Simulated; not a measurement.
**Two states of ScMnS₂**

```xyz
4
Lattice="3.4976 -0.0420 -0.0323 -1.7852 3.1645 0.0646 -1.8191 1.1695 6.5388" Properties=species:S:1:pos:R:3 pbc="T T T"
Sc   -1.7252    1.2677    6.4398
Mn    0.0079    2.2665    3.3484
S    -1.8205    3.2968    4.4853
S     1.4563    0.8938    1.8995
```

Method: r2SCAN, with U_eff = 6.83 eV on Mn d (all-electron-ortho-atomic projectors); PAW, plane waves to 500 eV, 6×6×3 Γ-centred mesh, fermi-dirac occupations (width 0.1 eV), atoms fixed.

State A: Sc1 down, Mn2 up (collinear spin). State B: no moments (no spin polarisation).

Task: Which state is lower, and how do they differ?

Result: State A is lower by 996.8 meV an atom at zero smearing; in free energy at this smearing B lies +1000.0 meV an atom from A.

```json
{"state": "A", "free energy (meV/atom)": "0.0", "largest moment in a small sphere (μB)": "4.21", "net moment (μB/cell)": "4.07", "gap on mesh (eV)": "metal", "pressure (GPa)": "12.3", "largest force (eV/Å)": "4.83"}
{"state": "B", "free energy (meV/atom)": "1000.0", "largest moment in a small sphere (μB)": "0.00", "net moment (μB/cell)": "0.00", "gap on mesh (eV)": "0.34", "pressure (GPa)": "-0.9", "largest force (eV/Å)": "3.87"}
```

Origin: a cell with some sites substituted, so it need not be a known compound. Caveats: another magnetic order, which this cell may not hold, can open a gap; the k mesh is coarse if the cell is a metal; atoms or cell far from equilibrium; an odd or shifted mesh can miss the band edges, so this level's true gap may be smaller.

Of two timed runs behind this (inputs of 4 atoms), the shorter needed 75 s of wall time and the longer 1.8 min, on one thread (processor not recorded). The program was a development build.
